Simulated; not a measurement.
# NbN single point

Input file of the program:

```yaml
crystal:
  lattice:
    - [4.41000197, 2.20500098, 2.20500098]
    - [2.20500098, 4.41000197, 2.20500098]
    - [2.20500098, 2.20500098, 4.41000197]
  atoms:
    - { symbol: Nb, position: [0.0, 0.0, 0.0], spin: 2.0 }
    - { symbol: Nb, position: [0.5, 0.5, 0.5], spin: 2.0 }
    - { symbol: "N", position: [0.25, 0.25, 0.25] }
    - { symbol: "N", position: [0.75, 0.75, 0.75] }
kpoints:
  mp_grid: { grid: [7, 7, 7], shift: [0, 0, 0] }
  band_path:
    path:
      - [0.0, 0.0, 0.0]
      - [0.5, 1.0, 0.5]
      - [0.875, 1.25, 0.875]
      - [1.125, 1.125, 0.75]
      - [0.0, 0.0, 0.0]
      - [1.0, 1.0, 1.0]
      - [1.0, 1.25, 0.75]
      - [0.5, 1.0, 0.5]
    npoints: 8
magnetization:
  spin_polarized: true
scf:
  occupations: { method: fermi_dirac }
  lower_state_search: "off"
  max_iter: 200
hamiltonian:
  pseudopotentials: { kind: paw }
  xc: r2scan
basis:
  ecutwfc: 500
  fft_grid_basis: typed
output:
  forces: true
  stress: true
  eigenvalues: true
  bader: true
  populations: true
  elf: true
  write_potential: true
  volumetric_format: npy
  dos:
    e_range: [-12, 8]
    de: 0.05
    projected: { site_lists: { "N": ["N"], Nb: [Nb] } }
checkpoint:
  read: saved_state
```

The run starts from an earlier solution of this cell. The state carries no moments; the state need not be the lowest.

Output (shortened):

```
Pseudopotentials: kind: paw
Pseudopotential: Nb, paw, valence charge 13, recommended cutoff 500 eV (meta_gga), Nb.paw
Pseudopotential: N, paw, valence charge 5, recommended cutoff 500 eV (meta_gga), N.paw
Functional definition: r2SCAN
  exchange = r2scan_x(k0 = k0, k1 = k1, a1 = a1)
  correlation = r2scan_c
Crystal: 4 atoms, lattice volume = 42.883 Å³
Basis set: ecut = 500 eV, 1081 PW (Γ), exchange–correlation on 160×160×160 points (64 copies of the dense FFT grid, shifted against one another)
Bands: 24, of which v1, the nominal top of the filled ones, is band 18 counted from 1 (17 counted from 0)
Symmetry: 24 space group operations
Space group: Fm-3m (ITA 225), of the structure as read, at distance tolerance 3.5e-5 Å
Magnetic group: BNS 225.116 (UNI 1618), of the structure as read, at distance tolerance 3.5e-5 Å
k-points: 44 of 343
Initial density: read from a saved state, or passed on in memory by an earlier SCF of this step, an earlier step, the calling program or the single point that the run made first
Starting moments: Σ|m| = 4 μB on 2 of 4 sites; this step starts from the density that it was given
Functional: x = r2scan, c = r2scan; τ floored in thin density (d = 2e-4 eV/Å³)
SCF iter   1: F=-9901.3428 eV  Δρ=1.84e-3  dr2=2.36e-4  dr2_τ=5.09e-4  dr2_m=9.00e-5  M=0.001 μB ∫|m|=0.003 μB
SCF iter   2: F=-9901.3433 eV  Δρ=1.35e-3  dr2=1.31e-4  dr2_τ=8.39e-5  dr2_m=4.76e-5  M=0.000 μB ∫|m|=0.002 μB  κ⁻¹=1.0e0(r=1)
SCF iter   3: F=-9901.3435 eV  Δρ=2.92e-4  dr2=1.49e-5  dr2_τ=5.19e-6  dr2_m=2.43e-5  M=-0.000 μB ∫|m|=0.002 μB  κ⁻¹=2.6e-2(r=2)
SCF iter   4: F=-9901.3435 eV  Δρ=2.23e-4  dr2=8.36e-6  dr2_τ=2.29e-6  dr2_m=1.24e-5  M=-0.000 μB ∫|m|=0.001 μB  κ⁻¹=1.6e-3(r=3)
SCF iter   5: F=-9901.3435 eV  Δρ=1.33e-4  dr2=1.74e-6  dr2_τ=1.27e-6  dr2_m=6.35e-6  M=-0.000 μB ∫|m|=0.001 μB  κ⁻¹=5.4e-5(r=4)
SCF iter   6: F=-9901.3435 eV  Δρ=9.57e-5  dr2=6.34e-7  dr2_τ=5.63e-7  dr2_m=3.26e-6  M=-0.000 μB ∫|m|=0.001 μB  κ⁻¹=3.8e-5(r=5)
SCF iter   7: F=-9901.3435 eV  Δρ=6.63e-5  dr2=1.43e-7  dr2_τ=2.83e-7  dr2_m=1.68e-6  M=-0.000 μB ∫|m|=0.001 μB
SCF iter   8: F=-9901.3435 eV  Δρ=4.73e-5  dr2=3.25e-8  dr2_τ=1.43e-7  dr2_m=8.65e-7  M=-0.000 μB ∫|m|=0.000 μB  κ⁻¹=1.0e0(r=1)
SCF iter   9: F=-9901.3435 eV  Δρ=7.78e-6  dr2=1.21e-8  dr2_τ=1.83e-9  dr2_m=1.78e-8  M=0.000 μB ∫|m|=0.000 μB  κ⁻¹=6.8e-3(r=2)
SCF iter  10: F=-9901.3435 eV  Δρ=3.45e-6  dr2=1.20e-9  dr2_τ=7.29e-11  dr2_m=3.53e-9  M=0.000 μB ∫|m|=0.000 μB  κ⁻¹=7.2e-4(r=3)
SCF iter  11: F=-9901.3435 eV  Δρ=1.92e-6  dr2=5.02e-10  dr2_τ=2.16e-11  dr2_m=1.19e-9  M=0.000 μB ∫|m|=0.000 μB  κ⁻¹=4.5e-4(r=4)
SCF iter  12: F=-9901.3435 eV  Δρ=5.94e-7  dr2=1.37e-10  dr2_τ=3.15e-12  dr2_m=8.85e-11  M=0.000 μB ∫|m|=0.000 μB  κ⁻¹=3.4e-5(r=5)
SCF iter  13: F=-9901.3435 eV  Δρ=2.75e-7  dr2=5.25e-11  dr2_τ=5.99e-13  dr2_m=1.28e-11  M=0.000 μB ∫|m|=0.000 μB
Magnetization: 0.0000 μB (18.0000 up, 18.0000 down)
Absolute magnetization: 0.0000 μB (∫|ρ↑−ρ↓|, with the PAW one-centre terms)
Spin contamination: 0.0000 ħ² per cell (⟨S²⟩ above its minimum at these occupations)
Per-site moments (μB) at R_I (Å): [(6.721e-7, 0.9096), (6.721e-7, 0.9096), (-1.224e-7, 0.9096), (-1.224e-7, 0.9096)]
Free energy (F): -9901.3435 eV
Harris-Foulkes:  -9901.3435 eV  (|F-HF|=1.67e-10)
Internal energy: -9901.2748 eV  (E = F + TS)
E sigma→0 (E₀):  -9901.3091 eV
Entropy (-TS):   -0.0687 eV (-17.173 meV/atom)
Fermi energy:    20.4601 eV
--- Stress (GPa, compression-positive) ---
        0.4240      -0.3195      -0.3195
       -0.3195       0.4240      -0.3195
       -0.3195      -0.3195       0.4240
  P = ⅓ Tr σ = 0.4240 GPa (4.240 kbar)
--- Löwdin populations: 4 sites ---
  site symbol       q [e]    m [muB]
     0     Nb     12.2498     0.0000
     1     Nb     12.2498     0.0000
     2      N      5.6836     0.0000
     3      N      5.6836     0.0000
  spilling = 0.0037 (of n_electrons = 36.0000)
--- Bader charges: 4 sites ---
  site symbol  charge [e]  shift [e]    m [muB]
     0     Nb      1.8417     0.0010     0.0000
     1     Nb      1.8417     0.0010     0.0000
     2      N     -1.8417     0.0010     0.0000
     3      N     -1.8417     0.0010     0.0000
```

Origin: a known structure type with other elements, at an estimated volume, so it need not be a known compound. Caveats: the k mesh is coarse if the cell is a metal.

Cost: the run behind this (4 atoms in its input) took 54 s of wall time on one thread (processor not recorded). The program was a development build.
